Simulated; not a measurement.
Start of a relaxation of Mg3ZnO4:

```yaml
crystal:
  lattice:
    - [3.28865, -4.66036, 0.00000]
    - [3.28865, 4.66036, 0.00000]
    - [0.00000, 0.00000, 3.31477]
  atoms:
    - { symbol: Mg, position: [0.00000, 0.50000, 0.50000] }
    - { symbol: Mg, position: [0.50000, 0.00000, 0.50000] }
    - { symbol: Mg, position: [0.00000, 0.00000, 0.00000] }
    - { symbol: Zn, position: [0.50000, 0.50000, 0.00000] }
    - { symbol: O, position: [0.24443, 0.75557, 0.00000] }
    - { symbol: O, position: [0.75991, 0.75991, 0.50000] }
    - { symbol: O, position: [0.24009, 0.24009, 0.50000] }
    - { symbol: O, position: [0.75557, 0.24443, 0.00000] }
```

Theory: DFT PBE, scalar-relativistic, plane waves, PAW. Cutoff 420 eV, Gaussian smearing, Γ-centred meshes. Cell and atoms relax first on a coarse mesh, the cell is then made exact in the group found at 0.06 to 0.08 Å, and last on a converged mesh; the steps can't lower the symmetry of their start. No spin polarisation.

A guess keeps its type if space group and coordination stay and the shape of the cell changes little (axis ratios within about 15 %, angles within 6°); the volume may change.

Q: Does this structure survive the relaxation?

A: It keeps its type. The symmetry stays Cmmm (No. 65). The volume per atom shrinks by 23.2 %, from 12.7 to 9.8 Å³. The shortest distance goes from 2.28 Å (Mg–O) to 2.11 Å (Mg–O). Counting neighbours within 15 % of an atom's shortest distance, the start has Mg 6, O 6, Zn 6 and the end Mg 6, O 6, Zn 6.

Formation energies are uncorrected and refer to the elements' standard structures at the same level (O₂ as a molecule).

Q: At what energy does it end?

A: −2.335 eV/atom. Whether it is stable depends on the other phases of the system, which aren't compared here.

The last run used a 6×6×8 mesh (in the run's order of axes) for its 8-atom cell and Gaussian smearing of 0.02 eV. Symmetry constrained the relaxation, so the result can be a saddle point.

Of two of the runs behind this (PBE cell relaxation; inputs of 8 atoms), the shorter needed 18 s of wall time and the longer 72 s, on one thread of Intel Xeon at 2.7 GHz. Launch command: `dft run input.yaml --threads 1 --pin off --max-ram 2560MiB --backend cpu --events-out ev --progress --plain --runs-dir out`. The hosts were shared with other jobs. The program was a development build.
